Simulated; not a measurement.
An input:

```yaml
crystal:
  lattice:
    - [-1.3943785207, 1.3943785207, 1.3943785207]
    - [1.3943785207, -1.3943785207, 1.3943785207]
    - [1.3943785207, 1.3943785207, -1.3943785207]
  atoms:
    - { symbol: Co, position: [0.0, 0.0, 0.0] }
hamiltonian:
  xc: rpbe
  pseudopotentials:
    kind: paw
    paw:
      Co: "pseudopotentials/Co.paw"
basis:
  ecutwfc: 420
  fft_grid_basis: typed
kpoints:
  mp_grid: { grid: [18, 18, 18], shift: [0, 0, 0] }
magnetization:
  spin_polarized: false
scf:
  occupations: { method: fermi_dirac, width: 0.1 }
  lower_state_search: "off"
output:
  stress: true
```

Terminal output

```
Engine: dft, aarch64-unknown-linux-gnu
Pseudopotentials: kind: paw
Pseudopotential: Co, paw, valence charge 17, recommended cutoff 420 eV (normal) 
Functional definition: RPBE
  parameter kappa = 0.804
  parameter beta = 0.06672455060314922
  exchange = rpbe_x(kappa = kappa, mu = beta*pi^2/3)
  correlation = pbe_c(beta = beta)
Crystal: 1 atoms, lattice volume = 10.844 Å³
Basis set: ecut = 420 eV, 201 PW (Γ)
Bands: 13, of which v1, the nominal top of the filled ones, is band 9 counted from 1 (8 counted from 0)
Symmetry: 48 space group operations
Space group: Im-3m (ITA 229), of the structure as read, at distance tolerance 2.2e-5 Å
k-points: 195 of 5832
Non-local potential: Co, projectors of the file, l = 0: 3, l = 1: 2, l = 2: 3, l = 3: 1
PAW form: soft (Blöchl's): semilocal exchange-correlation on the pseudo side does not see the compensation charge
PAW frozen core: Co, regenerated for the run's functional, and the local potential with it (the file was generated under x = pbe(κ = 0.804, μ = 0.2195149727645171), c = pbe(β = 0.06672455060314922))
PAW one-centre angular grid: Co, 590 points (default); XC on 64 Gauss nodes
Initial density: superposition of atomic densities (neutral atoms: chi_scale 0, normalization atom), corrected by the library's trained network
Initial wavefunctions: pseudopotential atomic-orbital guess
Functional: x = rpbe, c = pbe(β = 0.06672455060314922)
SCF iter   1: F=—  HF=-5130.623767 eV  |F-HF|=—  |Δ(HF+E_count)|=         —  Δρ=8.26e-3  dr2=3.32e-3  ethr=1.77e-3  ⟨swp⟩=5.1  Hψ=12666  notcnv=0
SCF iter   2: F=—  HF=-5130.623311 eV  |F-HF|=—  |Δ(HF+E_count)|=   4.56e-4  Δρ=1.64e-3  dr2=6.86e-5  ethr=1.95e-5  ⟨swp⟩=1.2  Hψ=4387  notcnv=0
SCF iter   3: F=—  HF=-5130.623322 eV  |F-HF|=—  |Δ(HF+E_count)|=   1.17e-5  Δρ=5.72e-4  dr2=6.01e-6  ethr=4.04e-7  ⟨swp⟩=2.2  Hψ=3906  notcnv=0
iter 4 did not close the SCF: its close was put off for the readings that it lacked (scf_convergence_deferred on its scf_iter line)
SCF iter   4: F=-5130.623326 eV  HF=-5130.623326 eV  |F-HF|=6.83e-9  |Δ(HF+E_count)|=   3.65e-6  Δρ=3.01e-5  dr2=3.30e-8  ethr=3.54e-8  ⟨swp⟩=2.1  Hψ=3374  notcnv=0
iter 5 did not close the SCF: its close was put off for the readings that it lacked (scf_convergence_deferred on its scf_iter line)
SCF iter   5: F=-5130.623326 eV  HF=-5130.623326 eV  |F-HF|=9.30e-10  |Δ(HF+E_count)|=   1.06e-8  Δρ=5.53e-6  dr2=1.18e-9  ethr=1.94e-10  ⟨swp⟩=2.0  Hψ=4238  notcnv=0
SCF iter   6: F=-5130.623326 eV  HF=-5130.623326 eV  |F-HF|=2.73e-11  |Δ(HF+E_count)|=  8.46e-11  Δρ=1.08e-6  dr2=3.72e-11  ethr=6.95e-12  ⟨swp⟩=2.0  Hψ=7331  notcnv=0
SCF 1 converged in 6 iterations: F = -5130.623326 eV  dr2 = 3.72e-11
SCF converged after 6 iterations
Free energy (F): -5130.623326 eV
Harris-Foulkes:  -5130.623326 eV  (|F-HF|=2.73e-11)
Internal energy: -5130.506948 eV  (E = F + TS)
E sigma→0 (E₀):  -5130.565137 eV
Entropy (-TS):   -0.116378 eV (-116.378 meV/atom)
Fermi energy:    18.669454 eV
--- Per-component energies (eV) ---
  E_band       = -241.102957
  E_kinetic    = 453.887841
  E_local      = -2832.107412  (includes V_loc(G=0)·N_el)
  E_nonlocal   = 453.705106
  E_hartree    = 1188.364801
  E_xc         = -159.096061
  E_vxc        = -204.999663  (∫ρ·V_xc dr)
  E_paw        = -1519.908334  (= ΣΔE_a)
  E_vpaw       = -488.318895  (= ΣTr[D̂ρ^β])
  E_aug_tail   = 0.000078  (compensation charges beyond the density's cutoff)
  E_ewald      = -2715.306646
  E_core_change = -0.046320  (= ΣΔE_core)
  E_smearing   = -0.116378  (= −TS)
  E_closure    = -0.000000  (closes the sum)
  Σ components = -5130.623326   (vs F -5130.623326, Δ=0.00e0)
--- Stress (GPa, compression-positive) ---
        0.026174       0.000000      -0.000000
        0.000000       0.026174       0.000000
        0.000000       0.000000       0.026174
  P = ⅓ Tr σ = 0.0262 GPa (0.262 kbar)
```

Command:

```sh
dft run input.yaml --threads 2 --pin off --max-ram 5120MiB --backend cpu --events-out ev --progress --plain --runs-dir out
```

On 2 threads of Arm Neoverse V1 (shared host) this took about 1.1 s of wall time and 2 s of CPU time.
